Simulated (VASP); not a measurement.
# Al₃₂H: training a force field on the fly along a reaction coordinate

Al₃₂H, defect, 33 atoms in the cell. PBE, machine-learned force field trained on the fly; PAW potentials Al, H (PBE set).

## Input

INCAR.step1:
```
SYSTEM = Al32H
  PREC = Normal
  ENCUT = 280
  EDIFF = 1E-5
  LREAL = Auto
  ALGO = Fast
  NELMIN = 4
  NELM = 100
  ISYM = 0
  ISMEAR = 1
  SIGMA = 0.2
  LWAVE = .FALSE.
  LCHARG = .FALSE.
  IBRION = 0
  ISIF = 2
  TEBEG = 300
  POTIM = 1.0
  RANDOM_SEED = 175980 0 0
  MDALGO = 1
  ANDERSEN_PROB = 0.1
  NSW = 80
  INCREM = 0.0
  ML_LMLFF = .TRUE.
  ML_MODE = train
  ML_CTIFOR = 1E-6
  ML_ICRITERIA = 0
  ML_NMDINT = 1
```

INCAR.step2, as INCAR.step1 but for:
```
- TEBEG = 300
- RANDOM_SEED = 175980 0 0
- NSW = 80
- INCREM = 0.0
- ML_CTIFOR = 1E-6
- ML_ICRITERIA = 0
- ML_NMDINT = 1
+ TEBEG = 390
+ RANDOM_SEED = 742742 0 0
+ NSW = 3000
+ INCREM = 0.00070141303
+ ML_CTIFOR = 0.02
```

INCAR.step3, as INCAR.step2 but for:
```
- RANDOM_SEED = 742742 0 0
- INCREM = 0.00070141303
+ RANDOM_SEED = 52961 0 0
+ INCREM = -0.00070141303
```

INCAR.step4:
```
SYSTEM = Al32H
  PREC = Normal
  ENCUT = 280
  EDIFF = 1E-5
  LREAL = Auto
  ALGO = Fast
  NELMIN = 4
  NELM = 100
  ISYM = 0
  ISMEAR = 1
  SIGMA = 0.2
  LWAVE = .FALSE.
  LCHARG = .FALSE.
  ML_LMLFF = .TRUE.
  ML_MODE = refit
```

INCAR.step5:
```
SYSTEM = Al32H
  PREC = Normal
  ENCUT = 280
  ISYM = 0
  ISMEAR = 1
  SIGMA = 0.2
  LWAVE = .FALSE.
  LCHARG = .FALSE.
  ML_LMLFF = .TRUE.
  ML_MODE = run
  NWRITE = 0
  IBRION = 0
  ISIF = 2
  TEBEG = 300
  POTIM = 1.0
  RANDOM_SEED = 412254 0 0
  MDALGO = 1
  ANDERSEN_PROB = 0.02
  NSW = 3600
  ML_OUTBLOCK = 10
  LBLUEOUT = .TRUE.
  INCREM = 0.00058451086
```

INCAR.step6:
```
SYSTEM = Al32H
  PREC = Normal
  ENCUT = 280
  ISYM = 0
  ISMEAR = 1
  SIGMA = 0.2
  LWAVE = .FALSE.
  LCHARG = .FALSE.
  ML_LMLFF = .TRUE.
  ML_MODE = run
  NWRITE = 2
  IBRION = -1
  NSW = 0
```

INCAR.step7:
```
SYSTEM = Al32H
  PREC = Normal
  ENCUT = 280
  EDIFF = 1E-5
  LREAL = Auto
  ALGO = Fast
  NELMIN = 4
  NELM = 100
  ISYM = 0
  ISMEAR = 1
  SIGMA = 0.2
  LWAVE = .FALSE.
  LCHARG = .FALSE.
```

KPOINTS.step1:
```
k-points
0
Monkhorst-Pack
  2 2 2
```

KPOINTS.step5:
```
k-points
0
Gamma
  1 1 1
```

KPOINTS.step8:
```
k-points
0
Gamma
  3 3 3
```

ICONST:
```
X 8 0
Y 8 0
Z 8 0
X 16 0
Y 16 0
Z 16 0
X 23 0
Y 23 0
Z 23 0
X 24 0
Y 24 0
Z 24 0
X 30 0
Y 30 0
Z 30 0
X 32 0
Y 32 0
Z 32 0
X 33 0
Y 33 0
Z 33 0
S 0.77934781 -0.77934781 -0.77934781 0.77934781 -0.77934781 -0.77934781 0.77934781 -0.77934781 -0.77934781 0.77934781 -0.77934781 -0.77934781 0.77934781 -0.77934781 -0.77934781 0.77934781 -0.77934781 -0.77934781 -4.67608685 4.67608685 4.67608685 0
```

POSCAR.step1:
```
Al32H
1.0
    8.0992200000      0.0000000000      0.0000000000
    0.0000000000      8.0992200000      0.0000000000
    0.0000000000      0.0000000000      8.0992200000
Al H
32 1
Selective dynamics
Direct
    0.8125000000      0.9375000000      0.9375000000  F F F
    0.8125000000      0.9375000000      0.4375000000  T T T
    0.8125000000      0.4375000000      0.9375000000  T T T
    0.8125000000      0.4375000000      0.4375000000  T T T
    0.3125000000      0.9375000000      0.9375000000  T T T
    0.3125000000      0.9375000000      0.4375000000  T T T
    0.3125000000      0.4375000000      0.9375000000  T T T
    0.3125000000      0.4375000000      0.4375000000  T T T
    0.8125000000      0.1875000000      0.1875000000  T T T
    0.8125000000      0.1875000000      0.6875000000  T T T
    0.8125000000      0.6875000000      0.1875000000  T T T
    0.8125000000      0.6875000000      0.6875000000  T T T
    0.3125000000      0.1875000000      0.1875000000  T T T
    0.3125000000      0.1875000000      0.6875000000  T T T
    0.3125000000      0.6875000000      0.1875000000  T T T
    0.3125000000      0.6875000000      0.6875000000  T T T
    0.0625000000      0.9375000000      0.1875000000  T T T
    0.0625000000      0.9375000000      0.6875000000  T T T
    0.0625000000      0.4375000000      0.1875000000  T T T
    0.0625000000      0.4375000000      0.6875000000  T T T
    0.5625000000      0.9375000000      0.1875000000  T T T
    0.5625000000      0.9375000000      0.6875000000  T T T
    0.5625000000      0.4375000000      0.1875000000  T T T
    0.5625000000      0.4375000000      0.6875000000  T T T
    0.0625000000      0.1875000000      0.9375000000  T T T
    0.0625000000      0.1875000000      0.4375000000  T T T
    0.0625000000      0.6875000000      0.9375000000  T T T
    0.0625000000      0.6875000000      0.4375000000  T T T
    0.5625000000      0.1875000000      0.9375000000  T T T
    0.5625000000      0.1875000000      0.4375000000  T T T
    0.5625000000      0.6875000000      0.9375000000  T T T
    0.5625000000      0.6875000000      0.4375000000  T T T
    0.5750000000      0.4250000000      0.4250000000  T T T
```

POSCAR.step6:
```
Al32H
   1.00000000000000
     8.0992200000000008    0.0000000000000000    0.0000000000000000
     0.0000000000000000    8.0992200000000008    0.0000000000000000
     0.0000000000000000    0.0000000000000000    8.0992200000000008
  Al              H
    32     1
Selective dynamics
Direct
  0.8125000000    0.9375000000    0.9375000000  F F F
  0.8163813700    0.9159525300    0.4401631700  T T T
  0.7997111500    0.4352879300    0.9294021700  T T T
  0.8210774800    0.4192809900    0.4279145100  T T T
  0.3152063800    0.9242259700    0.9507498300  T T T
  0.2955677600    0.9160235600    0.4562059600  T T T
  0.2956670500    0.4239211100    0.9423633300  T T T
  0.2833849000    0.4305304400    0.4636304300  T T T
  0.8033348200    0.1799187200    0.1952311400  T T T
  0.8186963400    0.1777124000    0.6925741400  T T T
  0.7927677600    0.6807035800    0.1947861100  T T T
  0.7840002500    0.6949535200    0.6803768600  T T T
  0.3116810700    0.1799400300    0.2277646100  T T T
  0.3007710200    0.1636130400    0.7063503200  T T T
  0.3064434200    0.6651542700    0.1754785400  T T T
  0.2873164900    0.6620475900    0.6985105800  T T T
  0.0668033000    0.9267322800    0.2010171300  T T T
  0.0615693000    0.9033077400    0.6827072700  T T T
  0.0600969100    0.4203190800    0.1734816600  T T T
  0.0270260600    0.4280459300    0.7100362800  T T T
  0.5681784100    0.9402880300    0.1899969500  T T T
  0.5755807200    0.9485438800    0.6827622700  T T T
  0.5542441100    0.4300131100    0.1894181700  T T T
  0.5388287600    0.4383112900    0.7175723200  T T T
  0.0545940900    0.1695775500    0.9665183700  T T T
  0.0560710500    0.1608435600    0.4605295600  T T T
  0.0617332700    0.6893779800    0.9473215200  T T T
  0.0479244700    0.6758532600    0.4401070000  T T T
  0.5668289200    0.1935228200    0.9566968600  T T T
  0.5539690900    0.1776818600    0.4592216700  T T T
  0.5617495800    0.7040403800    0.9264007900  T T T
  0.5421742700    0.6710565300    0.4485482600  T T T
  0.6048651500    0.4444055300    0.4970051100  T T T
```

POSCAR.step9:
```
Al32H
   1.00000000000000
     8.0992200000000008    0.0000000000000000    0.0000000000000000
     0.0000000000000000    8.0992200000000008    0.0000000000000000
     0.0000000000000000    0.0000000000000000    8.0992200000000008
  Al              H
    32     1
Selective dynamics
Direct
  0.8125000000    0.9375000000    0.9375000000  F F F
  0.7966728200    0.9396789300    0.4229002000  T T T
  0.7834538200    0.4386456000    0.9443026600  T T T
  0.7822858000    0.4410275900    0.4302946700  T T T
  0.3041405700    0.9350074800    0.9620171000  T T T
  0.2863945900    0.9456417300    0.4458432500  T T T
  0.2929886000    0.4253196700    0.9315790900  T T T
  0.2703162500    0.4112253400    0.4723250800  T T T
  0.7977684400    0.1839341600    0.1774679700  T T T
  0.7899186200    0.1910457000    0.6839014400  T T T
  0.8061437500    0.6801571200    0.2039507400  T T T
  0.7985201300    0.6718964200    0.6972596400  T T T
  0.3047441100    0.1655536600    0.1976021500  T T T
  0.3038508800    0.1700463600    0.6936501600  T T T
  0.2963696400    0.6822162300    0.2216801700  T T T
  0.3048243500    0.7161432500    0.7180025900  T T T
  0.0464530100    0.9278584400    0.1727421400  T T T
  0.0462420500    0.9359337800    0.6908179100  T T T
  0.0551481400    0.4470801100    0.2087261100  T T T
  0.0188991800    0.4353183800    0.7014432700  T T T
  0.5453632900    0.9223005500    0.2130292900  T T T
  0.5625315200    0.9278102700    0.7069303500  T T T
  0.5211513000    0.4321738900    0.1954586600  T T T
  0.5363461700    0.4255555700    0.7206278500  T T T
  0.0502403800    0.1905986300    0.9257810600  T T T
  0.0229476200    0.1875706200    0.4450567200  T T T
  0.0589515500    0.6742529200    0.9754721200  T T T
  0.0557304300    0.6724255200    0.4683567800  T T T
  0.5577052100    0.1719164300    0.9465102900  T T T
  0.5430353900    0.1653648000    0.4487195300  T T T
  0.5667223700    0.6843467500    0.9641499300  T T T
  0.5392983300    0.6903474100    0.4731530100  T T T
  0.4722136100    0.5002731000    0.5184844700  T T T
```

Commands (each step's output is kept before the next begins):
```
cat potpaw_PBE.64/Al/POTCAR potpaw_PBE.64/H/POTCAR > POTCAR
cp INCAR.step1 INCAR
cp KPOINTS.step1 KPOINTS
cp POSCAR.step1 POSCAR
mpirun -np 8 vasp_std > vasp.out
cp ML_ABN ../ML_AB
cp CONTCAR POSCAR
cp ../ML_AB ML_AB
cp INCAR.step2 INCAR
mpirun -np 8 vasp_std > vasp.out
cp ML_ABN ../ML_AB
cp CONTCAR POSCAR
cp ../ML_AB ML_AB
cp INCAR.step3 INCAR
mpirun -np 8 vasp_std > vasp.out
cp ML_ABN ../ML_AB
cp ML_FFN ../ML_FF.bayes
cp CONTCAR POSCAR
cp ../ML_AB ML_AB
cp INCAR.step4 INCAR
mpirun -np 8 vasp_std > vasp.out
cp ML_FFN ../ML_FF
cp ../ML_FF ML_FF
cp INCAR.step5 INCAR
cp KPOINTS.step5 KPOINTS
mpirun -np 8 vasp_gam > vasp.out
cp XDATCAR ../XDATCAR.path
# POSCAR: frame 29 of ../XDATCAR.path
cp INCAR.step6 INCAR
cp POSCAR.step6 POSCAR
mpirun -np 8 vasp_gam > vasp.out
rm ML_AB
# POSCAR: frame 29 of ../XDATCAR.path
cp INCAR.step7 INCAR
cp KPOINTS.step1 KPOINTS
mpirun -np 8 vasp_std > vasp.out
# POSCAR: frame 29 of ../XDATCAR.path
cp KPOINTS.step8 KPOINTS
mpirun -np 8 vasp_std > vasp.out
# POSCAR: frame 180 of ../XDATCAR.path
cp INCAR.step6 INCAR
cp KPOINTS.step5 KPOINTS
cp POSCAR.step9 POSCAR
mpirun -np 8 vasp_gam > vasp.out
# POSCAR: frame 180 of ../XDATCAR.path
cp INCAR.step7 INCAR
cp KPOINTS.step1 KPOINTS
mpirun -np 8 vasp_std > vasp.out
# POSCAR: frame 180 of ../XDATCAR.path
cp KPOINTS.step8 KPOINTS
mpirun -np 8 vasp_std > vasp.out
```

## Result

- Force error of the fit (eV/Å): 0.038
- Energy error of the fit (eV/atom): 0.0007

The training runs are MD at 300 to 390 K, 6.1 ps in all.

Reaction coordinate: interstitial H hopping to the next void.

Between a frame near the start and one halfway, the force field gives 0.061 eV and DFT 0.051 eV (0.124 eV on a denser k mesh).

ICONST:
```
X 8 0
Y 8 0
Z 8 0
X 16 0
Y 16 0
Z 16 0
X 23 0
Y 23 0
Z 23 0
X 24 0
Y 24 0
Z 24 0
X 30 0
Y 30 0
Z 30 0
X 32 0
Y 32 0
Z 32 0
X 33 0
Y 33 0
Z 33 0
S 0.77934781 -0.77934781 -0.77934781 0.77934781 -0.77934781 -0.77934781 0.77934781 -0.77934781 -0.77934781 0.77934781 -0.77934781 -0.77934781 0.77934781 -0.77934781 -0.77934781 0.77934781 -0.77934781 -0.77934781 -4.67608685 4.67608685 4.67608685 0
```

ML_LOGFILE.step1:
```
# STATUS This line describes the overall status of each step.
# STATUS
# STATUS nstep ..... MD time step or input structure counter
# STATUS state ..... One-word description of step action
# STATUS             - "accurate"  (1) : Errors are low, force field is used
# STATUS             - "threshold" (2) : Errors exceeded threshold, structure is sampled from ab initio
# STATUS             - "learning"  (3) : Stored configurations are used for training force field
# STATUS             - "critical"  (4) : Errors are high, ab initio sampling and learning is enforced
# STATUS             - "predict"   (5) : Force field is used in prediction mode only, no error checking
# STATUS             - "predfast"  (6) : Prediction mode only, no error checking, no error estimates
# STATUS             - "interval"  (7) : Errors exceeded threshold, but too close to last sampling (ML_NMDINT)
# STATUS is ........ Integer representation of above one-word description (integer in parenthesis)
# STATUS doabin .... Perform ab initio calculation (T/F)
# STATUS iff ....... Force field available (T/F, False after startup hints to possible convergence problems)
[... 34 lines left out ...]
BEEF                   77   4.40030970E-06   9.39420334E-03   3.75192293E-03   1.00000000E-06   1.21111375E-01   8.51585651E-02
BEEF                   78   4.52488523E-06   9.70097005E-03   3.86415881E-03   1.00000000E-06   1.21356401E-01   8.64663485E-02
BEEF                   79   4.34131839E-06   9.50460399E-03   3.74899737E-03   1.00000000E-06   1.17598023E-01   8.33369125E-02
BEEF                   80   4.49114265E-06   9.68465057E-03   3.83375802E-03   1.00000000E-06   1.22610722E-01   8.68643167E-02
ERR                    77   3.15201416E-04   2.72385114E-02   8.30152943E-01
ERR                    78   3.19794039E-04   2.81668374E-02   8.37515166E-01
ERR                    79   3.20007630E-04   2.74262521E-02   8.58611181E-01
ERR                    80   2.80912738E-04   2.88713990E-02   8.39600564E-01
```

ML_LOGFILE.step2:
```
# STATUS This line describes the overall status of each step.
# STATUS
# STATUS nstep ..... MD time step or input structure counter
# STATUS state ..... One-word description of step action
# STATUS             - "accurate"  (1) : Errors are low, force field is used
# STATUS             - "threshold" (2) : Errors exceeded threshold, structure is sampled from ab initio
# STATUS             - "learning"  (3) : Stored configurations are used for training force field
# STATUS             - "critical"  (4) : Errors are high, ab initio sampling and learning is enforced
# STATUS             - "predict"   (5) : Force field is used in prediction mode only, no error checking
# STATUS             - "predfast"  (6) : Prediction mode only, no error checking, no error estimates
# STATUS             - "interval"  (7) : Errors exceeded threshold, but too close to last sampling (ML_NMDINT)
# STATUS is ........ Integer representation of above one-word description (integer in parenthesis)
# STATUS doabin .... Perform ab initio calculation (T/F)
# STATUS iff ....... Force field available (T/F, False after startup hints to possible convergence problems)
[... 34 lines left out ...]
BEEF                 2997   7.09156244E-06   2.47437186E-02   6.97162632E-03   3.55157682E-02   2.58088849E-01   1.85061320E-01
BEEF                 2998   7.08027147E-06   2.48558749E-02   6.96767899E-03   3.55157682E-02   2.59511168E-01   1.85402934E-01
BEEF                 2999   7.12919702E-06   2.50443385E-02   6.97430660E-03   3.55157682E-02   2.61329682E-01   1.86189976E-01
BEEF                 3000   7.07807973E-06   2.51193624E-02   6.96466354E-03   3.42784772E-02   2.62840614E-01   1.86710139E-01
ERR                  2283   6.83818554E-04   3.72114105E-02   2.06955574E+00
ERR                  2729   7.30974802E-04   3.72729731E-02   2.08029295E+00
ERR                  2786   7.38830527E-04   3.74022595E-02   2.05696955E+00
ERR                  3000   7.24638199E-04   3.73973867E-02   2.06052336E+00
```

ML_LOGFILE.step3:
```
# STATUS This line describes the overall status of each step.
# STATUS
# STATUS nstep ..... MD time step or input structure counter
# STATUS state ..... One-word description of step action
# STATUS             - "accurate"  (1) : Errors are low, force field is used
# STATUS             - "threshold" (2) : Errors exceeded threshold, structure is sampled from ab initio
# STATUS             - "learning"  (3) : Stored configurations are used for training force field
# STATUS             - "critical"  (4) : Errors are high, ab initio sampling and learning is enforced
# STATUS             - "predict"   (5) : Force field is used in prediction mode only, no error checking
# STATUS             - "predfast"  (6) : Prediction mode only, no error checking, no error estimates
# STATUS             - "interval"  (7) : Errors exceeded threshold, but too close to last sampling (ML_NMDINT)
# STATUS is ........ Integer representation of above one-word description (integer in parenthesis)
# STATUS doabin .... Perform ab initio calculation (T/F)
# STATUS iff ....... Force field available (T/F, False after startup hints to possible convergence problems)
[... 34 lines left out ...]
BEEF                 2997   4.48845247E-06   1.74493371E-02   5.01202175E-03   2.22908922E-02   1.91096004E-01   1.41379687E-01
BEEF                 2998   4.50059301E-06   1.75175447E-02   5.02892898E-03   2.22908922E-02   1.92901274E-01   1.42700015E-01
BEEF                 2999   4.53524187E-06   1.76045044E-02   5.04592541E-03   2.22908922E-02   1.93886346E-01   1.43668110E-01
BEEF                 3000   4.49525043E-06   1.75142915E-02   5.02593773E-03   2.15145093E-02   1.92668924E-01   1.43006789E-01
ERR                  2687   7.30533592E-04   3.90281346E-02   2.27366168E+00
ERR                  2737   7.29724074E-04   3.90532623E-02   2.28752538E+00
ERR                  2787   7.33558141E-04   3.90705236E-02   2.28484088E+00
ERR                  3000   7.35145799E-04   3.90389408E-02   2.27907443E+00
```

ML_LOGFILE.step4:
```
# STATUS This line describes the overall status of each step.
# STATUS
# STATUS nstep ..... MD time step or input structure counter
# STATUS state ..... One-word description of step action
# STATUS             - "accurate"  (1) : Errors are low, force field is used
# STATUS             - "threshold" (2) : Errors exceeded threshold, structure is sampled from ab initio
# STATUS             - "learning"  (3) : Stored configurations are used for training force field
# STATUS             - "critical"  (4) : Errors are high, ab initio sampling and learning is enforced
# STATUS             - "predict"   (5) : Force field is used in prediction mode only, no error checking
# STATUS             - "predfast"  (6) : Prediction mode only, no error checking, no error estimates
# STATUS             - "interval"  (7) : Errors exceeded threshold, but too close to last sampling (ML_NMDINT)
# STATUS is ........ Integer representation of above one-word description (integer in parenthesis)
# STATUS doabin .... Perform ab initio calculation (T/F)
# STATUS iff ....... Force field available (T/F, False after startup hints to possible convergence problems)
[... 19 lines left out ...]
# BEEF bee_max_stress ... Bayesian error estimate of stresses (max) (kB)
# BEEF bee_ave_stress ... Bayesian error estimate of stresses (average) (kB)
# BEEF              nstep       bee_energy    bee_max_force    bee_ave_force        threshold   bee_max_stress   bee_ave_stress
# BEEF                  2                3                4                5                6                7                8
# SPRSC This line shows the results of sparsification regarding the number
# SPRSC of reference structures and local reference configurations.
# SPRSC
STATUS                  0  learning  3      T      F         0         0
STATUS                  1  accurate  1      F      T         1         1
SPRSC                   0       415       415 Al       374       374 H        259       259
ERR                     0   6.93826140E-04   3.82482876E-02   2.07251393E+00
```

Limits: the nuclei move classically; the supercell is small and its DFT mesh coarse.

VASP 6.6.1 took 1293 s on 8 cores (Intel Xeon 6975P-C (Granite Rapids)), a shared host.
